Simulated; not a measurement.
input.yaml

```yaml
crystal:
  lattice:
    - [4.1163010592, 0.0, 0.0]
    - [-2.0581505296, 3.5648212869, 0.0]
    - [0.0, 0.0, 34.3066666624]
  atoms:
    - { symbol: Ga, position: [0.3333333333, 0.6666666667, 0.4775553589] }
    - { symbol: As, position: [0.6666666667, 0.3333333333, 0.4561110611] }
    - { symbol: Cl, position: [0.3333333333, 0.6666666667, 0.5404099127] }
    - { symbol: Cl, position: [0.6666666667, 0.3333333333, 0.3923247557] }
  periodic: [true, true, false]
basis:
  ecutwfc: 420
kpoints:
  mp_grid: { grid: [9, 9, 1] }
  band_path:
    path:
      - [0, 0, 0]
      - [0.5, 0, 0]
      - [0.333333333333, 0.333333333333, 0]
      - [0, 0, 0]
    npoints: 8
hamiltonian:
  xc: pbe
  dispersion: d3bj
scf:
  occupations: { method: gaussian, width: 0.02 }
output:
  forces: true
  stress: true
  eigenvalues: true
efield:
  axis: 3
  amplitude: -0.2
```

It can be run as
```bash
dft run input.yaml --threads 1 --pin off --backend cpu --events-out ev --progress --plain --runs-dir out  # memory cap (--max-ram) not shown
```

Computed with an electronic-structure code, DFT PBE+D3(BJ), scalar-relativistic, plane waves, PAW.

From the run's log, abridged:

```
Pseudopotentials: kind: paw
Pseudopotential: Ga, paw, valence charge 13, recommended cutoff 420 eV (normal)
Pseudopotential: As, paw, valence charge 15, recommended cutoff 420 eV (normal)
Pseudopotential: Cl, paw, valence charge 7, recommended cutoff 420 eV (normal)
Functional definition: PBE
Crystal: 4 atoms, lattice volume = 503.412 Å³
Basis set: ecut = 420 eV, 9751 PW (Γ), exchange–correlation on 60×60×480 points (8 copies of the dense FFT grid, shifted against one another)
Bands: 26, of which v1, the nominal top of the filled ones, is band 21 counted from 1 (20 counted from 0)
Symmetry: 6 space group operations
Space group: P3m1 (ITA 156), of the structure as read, at distance tolerance 8.0e-5 Å
k-points: 12 of 81 (time reversal used)
Initial density: superposition of atomic densities (neutral atoms: chi_scale 0, normalization atom, screened)
Initial wavefunctions: pseudopotential atomic-orbital guess
Functional: x = pbe(κ = 0.804, μ = 0.21951497), c = pbe(β = 0.06672455)
SCF iter   1: F=—  HF=-10801.719535 eV  |F-HF|=—  |Δ(HF+E_count)|=         —  Δρ=1.62e-2  dr2=1.72e0  ethr=3.10e-3  p=-0.105 e·Å  V_vac-E_F(+/−)=4.51/6.96 eV  ⟨swp⟩=10.2  Hψ=1936  notcnv=0
efield: sawtooth ramp at fractional position 0.7455 (placed from the atoms, in the widest stretch of the axis that holds none; the zero of the levels goes with the place), width 0.4417; the density the first Hamiltonian is built on has a dipole p = -0.105 e·Å; `efield.dipole_correction` is off, so that where the cell repeats along the axis the dipole's images put a field D = -3.78e-2 V/Å through it; the planar-averaged density in the ramp window peaks in size at 3.5e-6 e/Å³
SCF iter   2: F=—  HF=-10801.349921 eV  |F-HF|=—  |Δ(HF+E_count)|=   3.70e-1  Δρ=8.41e-3  dr2=4.16e-1  ethr=3.10e-3  p=-0.213 e·Å  V_vac-E_F(+/−)=5.94/7.06 eV  ⟨swp⟩=4.0  Hψ=648  notcnv=0  defer=12
SCF iter   3: F=—  HF=-10801.320558 eV  |F-HF|=—  |Δ(HF+E_count)|=   2.94e-2  Δρ=4.40e-3  dr2=1.99e-1  ethr=9.90e-4  p=-0.112 e·Å  V_vac-E_F(+/−)=4.74/7.10 eV  ⟨swp⟩=3.8  Hψ=615  notcnv=0  defer=12
SCF iter   4: F=—  HF=-10801.306837 eV  |F-HF|=—  |Δ(HF+E_count)|=   1.37e-2  Δρ=1.93e-3  dr2=8.14e-2  ethr=4.74e-4  p=-0.207 e·Å  V_vac-E_F(+/−)=5.35/6.54 eV  ⟨swp⟩=4.1  Hψ=615  notcnv=0  defer=12
SCF iter   5: F=—  HF=-10801.295680 eV  |F-HF|=—  |Δ(HF+E_count)|=   1.12e-2  Δρ=6.01e-4  dr2=1.24e-3  ethr=1.94e-4  p=-0.170 e·Å  V_vac-E_F(+/−)=5.18/6.82 eV  ⟨swp⟩=3.8  Hψ=530  notcnv=0  defer=12
SCF iter   6: F=—  HF=-10801.296200 eV  |F-HF|=—  |Δ(HF+E_count)|=   5.21e-4  Δρ=2.65e-4  dr2=2.27e-4  ethr=2.96e-6  p=-0.170 e·Å  V_vac-E_F(+/−)=5.17/6.82 eV  ⟨swp⟩=3.0  Hψ=642  notcnv=0  defer=12
SCF iter   7: F=—  HF=-10801.296234 eV  |F-HF|=—  |Δ(HF+E_count)|=   3.39e-5  Δρ=7.87e-5  dr2=1.97e-5  ethr=5.39e-7  p=-0.170 e·Å  V_vac-E_F(+/−)=5.16/6.81 eV  ⟨swp⟩=2.3  Hψ=537  notcnv=0  defer=12
SCF iter   8: F=—  HF=-10801.296292 eV  |F-HF|=—  |Δ(HF+E_count)|=   5.75e-5  Δρ=1.75e-5  dr2=2.27e-6  ethr=4.69e-8  p=-0.170 e·Å  V_vac-E_F(+/−)=5.16/6.81 eV  ⟨swp⟩=3.1  Hψ=616  notcnv=0  defer=12
SCF iter   9: F=—  HF=-10801.296292 eV  |F-HF|=—  |Δ(HF+E_count)|=   5.60e-7  Δρ=6.99e-6  dr2=2.77e-7  ethr=5.40e-9  p=-0.170 e·Å  V_vac-E_F(+/−)=5.16/6.81 eV  ⟨swp⟩=2.9  Hψ=588  notcnv=0  defer=12
SCF iter  10: F=-10801.296293 eV  HF=-10801.296293 eV  |F-HF|=2.77e-8  |Δ(HF+E_count)|=   2.34e-7  Δρ=2.67e-6  dr2=3.11e-8  ethr=2.38e-10  p=-0.170 e·Å  V_vac-E_F(+/−)=5.16/6.81 eV  ⟨swp⟩=18.9  Hψ=1800  notcnv=0
SCF 1 converged in 10 iterations: F = -10801.296293 eV  dr2 = 3.11e-8
efield: sawtooth ramp at fractional position 0.7455 (kept from the solve that this one continues, or follows in the run), width 0.4417; the density the first Hamiltonian is built on has a dipole p = -0.170 e·Å; `efield.dipole_correction` is off, so that where the cell repeats along the axis the dipole's images put a field D = -6.10e-2 V/Å through it; the planar-averaged density in the ramp window peaks in size at 3.3e-6 e/Å³
SCF converged after 10 iterations
Free energy (F): -10801.296293 eV
Harris-Foulkes:  -10801.296293 eV  (|F-HF|=2.77e-8)
Internal energy: -10801.296293 eV  (E = F + TS)
E sigma→0 (E₀):  -10801.296293 eV
Fermi energy:    -6.031121 eV
Dipole field:    D = -0.061014 V/Å  (p = -0.169741 e·Å, saw-weighted)
Work function:   not extracted (applied field tilts the vacuum); planar V_es + V_field profile in the machine report
Levels:          The Fermi level and band energies are counted from a zero that moves with the ramp; work functions are not
--- Per-component energies (eV) ---
  E_band       = -898.685109
  E_kinetic    = 538.389191
  E_local      = -78859.680914  (includes V_loc(G=0)·N_el)
  E_nonlocal   = -187.301283
  E_hartree    = 39081.693863
  E_xc         = -360.518224
  E_vxc        = -378.486479  (∫ρ·V_xc dr)
  E_paw        = -5143.784331  (= ΣΔE_a)
  E_vpaw       = -175.013678  (= ΣTr[D̂ρ^β])
  E_aug_tail   = 0.000070  (compensation charges beyond the density's cutoff)
  E_efield     = -0.033948  (sawtooth field / dipole correction)
  E_vefield    = 0.023685  (∫n·V_field dr)
  E_ewald      = 34130.586431
  E_disp       = -0.647148  (pairwise vdW)
  E_smearing   =  0.000000  (= −TS)
--- Forces (eV/Å), atoms counted from 1 ---
  atom   1  Ga     0.00000000     0.00000000    -0.07920323
  atom   2  As     0.00000000     0.00000000    -0.06248444
  atom   3  Cl     0.00000000     0.00000000     0.07176682
  atom   4  Cl     0.00000000     0.00000000     0.06985507
--- 2D stress c σ (N/m, compression-positive) ---
        0.013957       0.000000       0.000000
        0.000000       0.013957       0.000000
        0.000000       0.000000       0.000000
  P = ½ c Tr σ = 0.0140 N/m
--- Band table (eV; the first three rows and the last of 12) ---
  k-point 0: bands = ["-42.2031", "-42.1404", "-42.1404", "-42.0077", "-42.0077", "-21.9107", "-21.5566", "-20.9660", "-20.9660", "-20.8940", "-20.8940", "-20.2648", "-17.5534", "-11.9244", "-9.6939", "-8.9689", "-8.9689", "-8.0000", "-8.0000", "-6.4985", "-6.4985", "-5.5641", "-4.4244", "-1.8527", "-1.8527", "-0.7340"]
  k-point 1: bands = ["-42.2030", "-42.1404", "-42.1404", "-42.0077", "-42.0076", "-21.8965", "-21.5522", "-20.9683", "-20.9628", "-20.8947", "-20.8942", "-20.2439", "-17.4772", "-11.9314", "-9.7666", "-9.2496", "-9.0290", "-8.1509", "-8.0404", "-7.2543", "-6.6236", "-4.6275", "-4.3303", "-1.9826", "-1.4684", "-0.6001"]
  k-point 2: bands = ["-42.2029", "-42.1405", "-42.1404", "-42.0077", "-42.0073", "-21.8608", "-21.5410", "-20.9733", "-20.9548", "-20.8965", "-20.8946", "-20.1910", "-17.2604", "-12.0172", "-10.2304", "-9.6265", "-9.1828", "-8.4523", "-8.1385", "-7.9156", "-6.8723", "-4.1529", "-3.9932", "-1.5085", "-0.5341", "-0.4194"]
  k-point 11: bands = ["-42.2025", "-42.1406", "-42.1405", "-42.0072", "-42.0071", "-21.7779", "-21.5144", "-20.9748", "-20.9403", "-20.9014", "-20.8944", "-20.0674", "-16.5082", "-12.8263", "-10.7851", "-10.5026", "-9.7816", "-8.8908", "-8.4948", "-8.4364", "-7.9006", "-3.5591", "-1.8170", "-0.5729", "-0.4213", "0.4333"]
```

The calculation finished and met its thresholds.

Timing: the PBE+D3(BJ) single point behind this (4 atoms in its input) took 40 s of wall time on one thread (processor not recorded). The program was a development build.
